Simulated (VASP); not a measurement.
The system is Zn4Te3O.

```
Zn Te O
1.0
    -3.53112    3.53112    3.53112
     3.53112   -3.53112    3.53112
     3.53112    3.53112   -3.53112
Zn Te O
4 3 1
Direct
  0.00000 0.00000 0.38418
  0.00000 0.38418 0.00000
  0.38418 0.00000 0.00000
  0.61582 0.61582 0.61582
  0.50000 0.00000 0.50000
  0.00000 0.50000 0.50000
  0.50000 0.50000 0.00000
  0.00000 0.00000 0.00000
```

The cell was built by a generator and needn't be a form met in nature.

* Program: VASP 6.6.1
* Task: relaxation of cell and atoms
* Functional: PBE
* Potentials or basis: VASP PAW PBE potentials, release 64 (Zn, Te, O)
* Cutoff: 520 eV
* k mesh: 3 × 3 × 3
* Occupations: gaussian, width 0.15 eV
* Spin: no spin polarisation

At the start: pressure -3.8 GPa; volume 22.01 Å³/atom.

How do energy, volume and symmetry change on relaxing?

Over 10 steps the energy falls by 131.7 meV/atom and the volume is 22.21 Å³/atom (+0.9 %); space group I-43m (No. 217, to 0.05 Å).

Step by step:
| step | energy change (eV) | largest force (eV/Å) | pressure (GPa) | volume (Å³) |
| --- | --- | --- | --- | --- |
| 1 | 0.0000 | 1.2495 | -3.83 | 176.12 |
| 2 | -0.4492 | 1.0470 | 0.26 | 163.04 |
| 3 | -0.5011 | 0.9020 | 1.81 | 157.95 |
| 4 | -0.2973 | 0.4607 | 8.61 | 148.07 |
| 5 | -0.4957 | 0.8574 | 3.22 | 156.52 |
| 6 | -0.7762 | 0.4883 | 4.50 | 158.88 |
| 7 | -0.4117 | 2.1355 | 8.11 | 166.12 |
| 8 | -0.9005 | 0.0088 | 3.23 | 160.90 |
| 9 | -0.9091 | 0.1576 | 4.93 | 161.44 |
| 10 | -1.0535 | 0.0662 | -0.27 | 177.66 |

Final structure:
```cif
data_structure
_symmetry_space_group_name_H-M 'P 1'
_symmetry_Int_Tables_number 1
_cell_length_a 6.1339
_cell_length_b 6.1339
_cell_length_c 6.1339
_cell_angle_alpha 109.471
_cell_angle_beta 109.471
_cell_angle_gamma 109.471
_cell_volume 177.66
loop_
_atom_site_label
_atom_site_type_symbol
_atom_site_fract_x
_atom_site_fract_y
_atom_site_fract_z
_atom_site_occupancy
Zn1 Zn 0.00000 0.00000 0.33307 1
Zn2 Zn 0.00000 0.33307 0.00000 1
Zn3 Zn 0.33307 0.00000 0.00000 1
Zn4 Zn 0.66693 0.66693 0.66693 1
Te1 Te 0.50000 0.00000 0.50000 1
Te2 Te 0.00000 0.50000 0.50000 1
Te3 Te 0.50000 0.50000 0.00000 1
O1 O 0.00000 0.00000 0.00000 1
```

Caveat: the k mesh is coarse (spacing up to 0.42 Å⁻¹), so the values aren't converged.

Time and hardware: the PBE cell relaxation behind this (8 atoms in its input) needed 2.1 min of wall time on one MPI rank of Intel Xeon Platinum 8488C (Sapphire Rapids). Command: `mpirun -np 1 vasp_std > vasp.out`. The host was shared with other jobs, which can slow a run.
